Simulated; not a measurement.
# 6 guesses for AsHF and where they end

Computed with an electronic-structure code, DFT PBE, scalar-relativistic, plane waves, PAW. Settings: cutoff 420 eV, Γ-centred meshes spaced at most about 0.3 Å⁻¹, and about 0.25 Å⁻¹ or finer for metals (2π included), Gaussian smearing. No spin polarisation in the final relaxations.

Each guess was relaxed in cell and atoms at zero pressure, within the symmetry of its start. All energies are static (0 K, no zero-point motion). Coordination counts F atoms around As and H (those within 1.25 times the shortest such distance or 1.15 times the sum of covalent radii; a plus sign parts nearer from farther groups; the shortest distance is added where it is long for a bond).

```
guess    made from  start group  V start (Å³/atom)  end group  V end (Å³/atom)          coordination at the end  gap on mesh (eV)  E over the lowest end (meV/atom)
    1   PtSeS type         P3m1               13.5       P3m1             12.2  As 3 from 2.4 Å, H 6 from 2.7 Å                 0                               462
    2  random cell       P4/mmm               14.6     P4/mmm             26.3           As 4+8 from 4.1 Å, H 2                 0                                 0
    3  random cell       P4/mmm               17.4     P4/mmm             10.8  As 8 from 2.8 Å, H 4 from 2.2 Å                 0                               556
    4  random cell         Pmmm               16.0       Pmmm             16.8             As 2, H 2 from 2.5 Å                 0                               888
    5  NaCuTe type       P4/nmm               14.5     P4/nmm             14.1             As 1, H 4 from 2.7 Å                 0                               166
    6     YOF type       P4/nmm               13.0          ?                ?                                ?                 ?                                 ?
```

Guess 6 as it starts:

```cif
data_structure
_symmetry_space_group_name_H-M 'P 1'
_symmetry_Int_Tables_number 1
_cell_length_a 3.7976
_cell_length_b 3.7976
_cell_length_c 5.3975
_cell_angle_alpha 90.000
_cell_angle_beta 90.000
_cell_angle_gamma 90.000
_cell_volume 77.84
loop_
_atom_site_label
_atom_site_type_symbol
_atom_site_fract_x
_atom_site_fract_y
_atom_site_fract_z
_atom_site_occupancy
H1 H 0.50000 0.00000 0.71148 1
H2 H 0.00000 0.50000 0.28852 1
As1 As 0.00000 0.00000 0.50000 1
As2 As 0.50000 0.50000 0.50000 1
F1 F 0.50000 0.50000 0.00000 1
F2 F 0.00000 0.00000 0.00000 1
```

Question: Predict the end of this guess and its energy over the lowest end.

Answer: It ends in space group P4/mmm (No. 123), with a = 3.018 Å, c = 4.156 Å, 12.6 Å³/atom and no gap. It lies 231 meV/atom over the lowest end, above guess 5 and below guess 1. The shortest distance is 2.08 Å (As–F) in this end and 1.15 Å (H–F) in the lowest (guess 2). The lowest (guess 2) holds As–As chains (shortest 2.31 Å); in this end the shortest As–As distance is 3.02 Å.

```
H As F
1.0
     3.01849    0.00000    0.00000
     0.00000    3.01849    0.00000
     0.00000    0.00000    4.15637
H As F
1 1 1
Direct
  0.50000 0.50000 0.50000
  0.00000 0.00000 0.50000
  0.00000 0.00000 0.00000
```

Energies over the elements count from the elements' standard structures at the same level (F₂, H₂ as molecules), with no fitted energy shifts.

Question: Is the lowest end bound against the elements?

Answer: Yes: its formation energy is −0.61 eV/atom. Whether it is stable depends on the other phases of the system, which aren't compared here.

Weakly bound directions are ill-defined at this level, which has no dispersion term (P4/mmm at 26.3 Å³/atom, P4/nmm, P3m1, P4/mmm at 10.8 Å³/atom, Pmmm), and this can change margins and order among such cells. In P4/mmm at 26.3 Å³/atom, P4/mmm at 12.6 Å³/atom, P3m1, P4/mmm at 10.8 Å³/atom, Pmmm an odd number of electrons in the primitive cell allows no gap without spin; a larger cell or a magnetic state could open one. A magnetic state wasn't ruled out in cells without spin, among them P4/mmm at 26.3 Å³/atom, P4/mmm at 12.6 Å³/atom, P3m1, P4/mmm at 10.8 Å³/atom, Pmmm. The reference form of As is held partly by dispersion forces, which this level lacks. With hydrogen, zero-point motion can shift formation energies by some tens of meV/atom. Cells relaxed within their symmetry can be saddle points. A lower structure may well exist outside this small set. Some candidate types were left out of the draw beforehand, so a known form may be missing.

Run times: 6 of the runs behind this (PBE cell relaxation; inputs of 3 to 6 atoms) took 12 s to 2.5 min of wall time each (median 36 s), on one thread of Intel Xeon 6975P-C (Granite Rapids). Launch command: `dft run input.yaml --threads 1 --pin off --max-ram 2560MiB --backend cpu --events-out ev --progress --plain --runs-dir out`. The hosts were shared, so the times are rough. The program was a development build.
